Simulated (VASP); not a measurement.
VASP 6.6.1, PBE single-point calculation, YN (strained rocksalt)

INCAR

```
ISMEAR = -1
SIGMA = 0.02
ISIF = 2
NELM = 120
NBANDS = 15
PREC = Accurate
LASPH = .TRUE.
GGA = PE
LWAVE = .FALSE.
LREAL = .FALSE.
NSW = 0
ENCUT = 520
LCHARG = .FALSE.
IBRION = -1
EDIFF = 1E-7
```

KPOINTS

```
KPOINTS created by Atomic Simulation Environment
0
Gamma
10 10 10
0 0 0
```

KPOINTS_OPT

```
special points
7
Reciprocal
0.0000000000 0.0000000000 0.0000000000 1
0.5000000000 0.0000000000 0.5000000000 1
0.6250000000 0.2500000000 0.6250000000 1
0.3750000000 0.3750000000 0.7500000000 1
0.5000000000 0.5000000000 0.5000000000 1
0.5000000000 0.2500000000 0.7500000000 1
0.0000000000 0.5000000000 0.5000000000 1
```

POSCAR

```
Y  N
 1.0000000000000000
     0.0969309282000000    2.4470571452000001    2.4470571452000001
     2.4470571452000001    0.0969309282000000    2.4470571452000001
     2.4470571452000001    2.4470571452000001    0.0969309282000000
 Y   N
   1   1
Cartesian
  0.0000000000000000  0.0000000000000000  0.0000000000000000
  2.4955226093000000  2.4955226093000000  2.4955226093000000
```

VASP ran with the recommended PBE PAW datasets (16 valence electrons in the cell).

Command

```
mpirun -np 1 vasp_std
```

OSZICAR

```
N       E                     dE             d eps       ncg     rms          rms(c)
DAV:   1     0.516436216072E+02    0.51644E+02   -0.84371E+03  3480   0.108E+03
DAV:   2    -0.190274993775E+02   -0.70671E+02   -0.64388E+02  4741   0.230E+02
DAV:   3    -0.217479739361E+02   -0.27205E+01   -0.27076E+01  4282   0.389E+01
DAV:   4    -0.217896998208E+02   -0.41726E-01   -0.41710E-01  4244   0.475E+00
DAV:   5    -0.217904232832E+02   -0.72346E-03   -0.72345E-03  4280   0.516E-01    0.347E+01
DAV:   6    -0.183217698014E+02    0.34687E+01   -0.85414E+00  3921   0.253E+01    0.361E+01
DAV:   7    -0.181225122715E+02    0.19926E+00   -0.54336E-01  4399   0.651E+00    0.257E+01
DAV:   8    -0.181193332220E+02    0.31790E-02   -0.21484E-01  5452   0.411E+00    0.961E+00
DAV:   9    -0.181011494157E+02    0.18184E-01   -0.28374E-02  4990   0.173E+00    0.163E+00
DAV:  10    -0.181016589654E+02   -0.50955E-03   -0.31910E-03  3838   0.498E-01    0.348E-01
DAV:  11    -0.181016636041E+02   -0.46387E-05   -0.17287E-04  4511   0.113E-01    0.240E-01
DAV:  12    -0.181016585354E+02    0.50687E-05   -0.16424E-05  4502   0.313E-02    0.679E-02
DAV:  13    -0.181016597336E+02   -0.11982E-05   -0.86584E-07  3726   0.914E-03    0.574E-03
DAV:  14    -0.181016598281E+02   -0.94429E-07   -0.60040E-08  3084   0.213E-03
   1 F= -.18101660E+02 E0= -.18101601E+02  d E =-.117910E-03
       N       E                     dE             ncg
DAV:   1     0.165207021067E+04   -0.46135E+04      210
DAV:   2     0.118320303838E+04   -0.46887E+03      280
DAV:   3     0.116727449767E+04   -0.15929E+02      266
DAV:   4     0.116706267090E+04   -0.21183E+00      239
DAV:   5     0.116706143389E+04   -0.12370E-02      273
DAV:   6     0.116706142079E+04   -0.13096E-04      252
DAV:   7     0.116706142062E+04   -0.17321E-06      272
DAV:   8     0.116706142061E+04   -0.19986E-08      182
```

From OUTCAR

```
k-points           NKPTS =    116   k-points in BZ     NKDIM =    116   number of bands    NBANDS=     15

   NELECT =      16.0000    total number of electrons

   dimension x,y,z NGX =    28 NGY =   28 NGZ =   28
   dimension x,y,z NGXF=    56 NGYF=   56 NGZF=   56

  energy-cutoff  :      520.00
  volume of cell :       27.57
      direct lattice vectors                 reciprocal lattice vectors
     0.096930928  2.447057145  2.447057145    -0.216886429  0.208622632  0.208622632
     2.447057145  0.096930928  2.447057145     0.208622632 -0.216886429  0.208622632
     2.447057145  2.447057145  0.096930928     0.208622632  0.208622632 -0.216886429

 k-points in reciprocal lattice and weights: KPOINTS created by Atomic Simulation Env
   0.00000000  0.00000000  0.00000000       0.001
   0.10000000 -0.00000000 -0.00000000       0.006
   0.20000000 -0.00000000 -0.00000000       0.006
   0.30000000  0.00000000  0.00000000       0.006
   0.40000000 -0.00000000 -0.00000000       0.006
   0.50000000 -0.00000000  0.00000000       0.003
   0.10000000  0.10000000 -0.00000000       0.006
   0.20000000  0.10000000 -0.00000000       0.012
   ...

 E-fermi :   4.5840

 k-point     1 :       0.0000    0.0000    0.0000
  band No.  band energies     occupation
      1     -36.0991      2.00000
      2     -15.7192      2.00000
      3     -15.6612      2.00000
      4     -15.6612      2.00000
      5      -8.5506      2.00000
      6       4.3466      1.99999
      7       4.6177      0.31292
      8       4.6177      0.31292
      9       7.1302      0.00000
     10       7.9553      0.00000
     11       7.9553      0.00000
     12       9.3310      0.00000
     13       9.9179      0.00000
     14       9.9179      0.00000
     15      15.5613      0.00000

 k-point     2 :       0.1000   -0.0000   -0.0000
  band No.  band energies     occupation
      1     -36.0832      2.00000
      2     -15.8298      2.00000
      3     -15.7192      2.00000
      4     -15.6753      2.00000
      5      -8.3431      2.00000
      6       3.9059      2.00000
      7       4.0250      2.00000
      8       4.2650      2.00000
      9       7.4089      0.00000
     10       7.9864      0.00000
     11       8.2156      0.00000
     12       9.9183      0.00000
     13      10.4692      0.00000
     14      10.4751      0.00000
     15      16.3201      0.00000

 k-point     3 :       0.2000   -0.0000   -0.0000
  band No.  band energies     occupation
      1     -36.0414      2.00000
      2     -16.2199      2.00000
      3     -15.7378      2.00000
      4     -15.7121      2.00000
      5      -7.8246      2.00000
      6       2.6957      2.00000
      7       3.1776      2.00000
      8       3.5469      2.00000
      9       8.0378      0.00000
     10       8.2652      0.00000
     11       8.9480      0.00000
     12      11.1522      0.00000
     13      11.7643      0.00000
     14      11.8040      0.00000
     15      18.0974      0.00000

 k-point     4 :       0.3000    0.0000    0.0000
  band No.  band energies     occupation
      1     -35.9892      2.00000
      2     -16.6539      2.00000
      3     -15.7586      2.00000
      4     -15.7570      2.00000
      5      -7.2095      2.00000
      6       1.4687      2.00000
      7       2.4407      2.00000
      8       2.8737      2.00000
      9       8.6112      0.00000
     10       9.2928      0.00000
     11      10.0325      0.00000
     12      12.2359      0.00000
     13      13.2855      0.00000
     14      13.3595      0.00000
     15      19.2947      0.00000

 k-point     5 :       0.4000   -0.0000   -0.0000
  band No.  band energies     occupation
      1     -35.9464      2.00000
      2     -16.9750      2.00000
      3     -15.7928      2.00000
      4     -15.7749      2.00000
      5      -6.7123      2.00000
      6       0.5894      2.00000
      7       1.9529      2.00000
      8       2.4256      2.00000
      9       9.4722      0.00000
     10      10.4946      0.00000
     11      11.1767      0.00000
     12      12.3582      0.00000
     13      14.6492      0.00000
     14      14.7415      0.00000
     15      19.0134      0.00000

 k-point     6 :       0.5000   -0.0000    0.0000
  band No.  band energies     occupation
      1     -35.9299      2.00000
      2     -17.0920      2.00000
      3     -15.8063      2.00000
      4     -15.7811      2.00000
      5      -6.5179      2.00000
      6       0.2658      2.00000
      7       1.7840      2.00000
      8       2.2703      2.00000
      9      10.0689      0.00000
     10      11.4321      0.00000
     11      11.6278      0.00000
     12      11.7296      0.00000
     13      15.3304      0.00000
     14      15.4408      0.00000
     15      18.1207      0.00000

 k-point     7 :       0.1000    0.1000   -0.0000
  band No.  band energies     occupation
      1     -36.0793      2.00000
      2     -15.8363      2.00000
      3     -15.7390      2.00000
      4     -15.6978      2.00000
      5      -8.2931      2.00000
      6       3.3831      2.00000
      7       4.2439      2.00000
      8       4.4281      1.99918
      9       7.1308      0.00000
     10       8.1648      0.00000
     11       8.5781      0.00000
     12       9.6636      0.00000
     13      10.0682      0.00000
     14      11.3354      0.00000
     15      16.4822      0.00000

 k-point     8 :       0.2000    0.1000   -0.0000
  band No.  band energies     occupation
      1     -36.0474      2.00000
      2     -16.1055      2.00000
      3     -15.7832      2.00000
      4     -15.7269      2.00000
      5      -7.9274      2.00000
      6       2.5361      2.00000
      7       3.7272      2.00000
      8       3.9198      2.00000
      9       7.1085      0.00000
     10       8.8128      0.00000
     11       9.1941      0.00000
     12      10.3810      0.00000
     13      10.7591      0.00000
     14      12.6816      0.00000
     15      17.8695      0.00000

 k-point     9 :       0.3000    0.1000    0.0000
  band No.  band energies     occupation
      1     -35.9992      2.00000
      2     -16.4969      2.00000
      3     -15.8154      2.00000
      4     -15.7729      2.00000
      5      -7.4147      2.00000
      6       1.7088      2.00000
      7       2.8679      2.00000
      8       3.2107      2.00000
      9       7.6206      0.00000
     10       9.5510      0.00000
     11      10.1670      0.00000
     12      11.6067      0.00000
     13      12.1099      0.00000
     14      13.9641      0.00000
     15      19.3161      0.00000

 k-point    10 :       0.4000    0.1000   -0.0000
  band No.  band energies     occupation
      1     -35.9528      2.00000
      2     -16.8385      2.00000
      3     -15.8385      2.00000
      4     -15.8189      2.00000
      5      -6.9468      2.00000
      6       0.9830      2.00000
      7       2.2535      2.00000
      8       2.6349      2.00000
      9       8.5997      0.00000
     10      10.2150      0.00000
     11      11.2912      0.00000
     12      12.4893      0.00000
     13      13.6361      0.00000
     14      14.8807      0.00000
     15      18.9119      0.00000

 k-point    11 :       0.5000    0.1000   -0.0000
  band No.  band energies     occupation
      1     -35.9263      2.00000
      2     -17.0215      2.00000
      3     -15.8785      2.00000
      4     -15.8138      2.00000
      5      -6.6814      2.00000
      6       0.5464      2.00000
      7       1.9654      2.00000
      8       2.3718      2.00000
      9       9.9029      0.00000
     10      10.2621      0.00000
     11      11.5930      0.00000
     12      12.8705      0.00000
     13      14.9938      0.00000
     14      15.3292      0.00000
     15      18.3298      0.00000

 k-point    12 :      -0.4000    0.1000   -0.0000
  band No.  band energies     occupation
      1     -35.9303      2.00000
      2     -16.9960      2.00000
      3     -15.8947      2.00000
      4     -15.7849      2.00000
      5      -6.7170      2.00000
      6       0.5822      2.00000
      7       1.9355      2.00000
      8       2.4920      2.00000
      9       9.4412      0.00000
     10      10.6266      0.00000
     11      11.2838      0.00000
     12      12.8455      0.00000
     13      14.6511      0.00000
     14      15.3565      0.00000
     15      18.7197      0.00000

 k-point    13 :      -0.3000    0.1000   -0.0000
  band No.  band energies     occupation
      1     -35.9632      2.00000
      2     -16.7697      2.00000
      3     -15.8754      2.00000
      4     -15.7473      2.00000
      5      -7.0458      2.00000
      6       1.1168      2.00000
      7       2.1802      2.00000
      8       2.9282      2.00000
      9       8.5636      0.00000
     10       9.4807      0.00000
     11      11.2949      0.00000
     12      12.0109      0.00000
     13      13.5672      0.00000
     14      14.5502      0.00000
     15      19.4699      0.00000

 ...

  Total        2.0884585      2.0884585      2.0884585     -0.9584945     -0.9584945     -0.9584945
  in kB      121.3843090    121.3843090    121.3843090    -55.7091255    -55.7091255    -55.7091255
  external PRESSURE =     121.3843090 kB  Pullay stress =       0.0000000 kB

 POSITION                                       TOTAL-FORCE (eV/Angst)
 -----------------------------------------------------------------------------------
      0.00000      0.00000      0.00000        -0.000000      0.000000     -0.000000
      2.49552      2.49552      2.49552         0.000000     -0.000000      0.000000
 -----------------------------------------------------------------------------------
    total drift:                                0.000000      0.000000      0.000000

  FREE ENERGIE OF THE ION-ELECTRON SYSTEM (eV)
  ---------------------------------------------------
  free  energy   TOTEN  =       -18.1016598281 eV

  energy  without entropy=      -18.1015419185  energy(sigma->0) =      -18.10160087
```

| Quantity | Value |
| --- | --- |
| gap between bands v and c | -0.04 eV (bands overlap: a metal) |
| least direct gap | 0.29 eV |
| pressure | 12.1 GPa |

Band v is the last that the valence electrons fill when counted band by band, and c is the next.

The run took about 67 s on one core of a shared host (Intel Xeon Platinum 8488C) and held 0.22 GiB at most.
